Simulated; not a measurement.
Au, dhcp: geometry optimisation

Level of theory: DFT, RPBE, plane waves (420 eV) with PAW, scalar-relativistic. The PAW files were generated under PBE, with cores re-solved for the functional.

k-point mesh 13×13×4, Fermi-Dirac smearing 0.1 eV, no spin polarisation. Cell and atoms relax.

Starting structure:

```yaml
crystal:
  lattice:
    - [2.8837471341, 0.0, 0.0]
    - [-1.441873567, 2.4973982762, 0.0]
    - [0.0, 0.0, 9.4183181399]
  atoms:
    - { symbol: Au, position: [0.0, 0.0, 0.0] }
    - { symbol: Au, position: [0.0, 0.0, 0.5] }
    - { symbol: Au, position: [0.3333333333, 0.6666666667, 0.25] }
    - { symbol: Au, position: [0.6666666667, 0.3333333333, 0.75] }
hamiltonian:
  xc: rpbe
  pseudopotentials:
    kind: paw
    paw:
      Au: "pseudopotentials/Au.paw"
basis:
  ecutwfc: 420
  fft_grid_basis: typed
kpoints:
  mp_grid: { grid: [13, 13, 4], shift: [0, 0, 0] }
magnetization:
  spin_polarized: false
scf:
  occupations: { method: fermi_dirac, width: 0.1 }
relax:
  max_steps: 60
  f_tol: 0.01
  cell: {}
```

Problem. What cell does the relaxation end in?

Solution. P6_3/mmc with a = 2.945 Å, c = 9.861 Å (c/a = 3.348); 18.52 Å³ per atom against 16.96 at the start (9.2 %).

Problem. How much energy does the relaxation gain?

Solution. 61.6 meV per atom.

Path of the relaxation (the plane waves are chosen anew near the end, which can shift the energy a little):

```tsv
step	E − E(final) (meV/atom)	V (Å³/atom)	P (GPa)	max force (eV/Å)
0	61.64	16.957	13.67	0.000
1	11.69	19.256	-4.19	0.000
2	1.44	18.666	-0.96	0.000
3	0.61	18.487	0.19	0.000
4	0.50	18.502	0.10	0.000
5	0.46	18.520	0.00	0.000
6	0.00	18.520	-0.02	0.000
```

Run time: the RPBE relaxation behind this (4 atoms in its input) took 23 s of wall time on 2 threads (processor not recorded). The program was a development build.
